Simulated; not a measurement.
Computed with an electronic-structure code, DFT PBE, scalar-relativistic, plane waves, PAW. All cells share a 420 eV cutoff and Γ-centred k meshes spaced at most about 0.3 Å⁻¹ (about 0.25 or finer for metals, 2π included). No spin polarisation.

These are static total energies at zero pressure.

Question: Order these relaxed structures of LuGe₃O by energy, lowest first, with the energy over the lowest of them.
A.

```
CELL_PARAMETERS angstrom
4.57788 0.00000 0.00000
0.00000 4.57788 0.00000
0.00000 0.00000 4.26346
ATOMIC_POSITIONS crystal
Lu 0.00000 0.00000 0.02514
Ge 0.00000 0.50000 0.50270
Ge 0.50000 0.00000 0.50270
Ge 0.50000 0.50000 0.09392
O 0.50000 0.50000 0.64815
```

B.

```
CELL_PARAMETERS angstrom
4.24512 0.00000 0.00000
-2.12256 3.67638 0.00000
0.00000 0.00000 6.04961
ATOMIC_POSITIONS crystal
Lu 0.00000 0.00000 0.00000
Ge 0.33333 0.66667 0.70452
Ge 0.33333 0.66667 0.29548
Ge 0.00000 0.00000 0.50000
O 0.66667 0.33333 0.50000
```

Answer: A (0 meV/atom), B (416 meV/atom). Forms: A P4mm; B P-6m2. Counting Ge or Lu atoms around O (for each partner element, those within 1.25 times its shortest distance or 1.15 times the sum of covalent radii, where it is the nearest in units of that sum or under 1.3; a plus sign parts groups by distance over the sum of covalent radii; the shortest distance is added where it exceeds 1.18 times the sum of covalent radii): A has O 1+5; B has O 9 from 2.5 Å. B holds Ge–Ge pairs (shortest 2.47 Å); in A the shortest Ge–Ge distance is 2.88 Å, near bonding range too. Both come from invented guesses. The lowest form computed isn't among them: it has space group P4/mmm (No. 123), 19.1 Å³/atom and lies 0.44 eV/atom below the best shown.

Cells relaxed within their symmetry can be saddle points. Some types were kept out of the candidates beforehand, so the set may lack a known form.
